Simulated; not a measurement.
Structure relaxation of TlSi3

Computed with DFT PBE, scalar-relativistic, plane waves, PAW. Cutoff 420 eV, Γ-centred k mesh, Gaussian smearing, no spin polarisation in the final step.

This is the end of a relaxation of cell and atoms.

```
Tl Si
1.0
     5.41225    0.00000    0.00000
     0.00000    5.41225    0.00000
     0.00000    0.00000    5.41225
Tl Si
2 6
Direct
  0.00000 0.00000 0.00000
  0.50000 0.50000 0.50000
  0.00000 0.50000 0.25000
  0.00000 0.50000 0.75000
  0.25000 0.00000 0.50000
  0.75000 0.00000 0.50000
  0.50000 0.75000 0.00000
  0.50000 0.25000 0.00000
```

Formation energies are uncorrected and refer to the elements' standard structures at the same level.

Question: What space group does it have?

Answer: Pm-3n (No. 223). Conventional cell: a = 5.412 Å. Around Tl lie 12 Si at 3.03 Å; Si has 2 Si at 2.71 Å, 4 Tl at 3.03 Å and 8 Si at 3.31 Å.

Question: How far does it lie from the elements in energy?

Answer: 0.84 eV/atom.

Question: Is it a metal?

Answer: Yes, bands cross the Fermi level on the 8×8×8 mesh.

The final run used a 8×8×8 mesh on its 8-atom cell and 0.10 eV smearing. For metals, differences of a few meV/atom aren't resolved. Spin–orbit coupling is left out. The cell came from a trial start, so TlSi3 may not exist in this structure.

Cost: 5 runs of about 16 core-minutes in all, on Arm Neoverse V2 (shared hosts).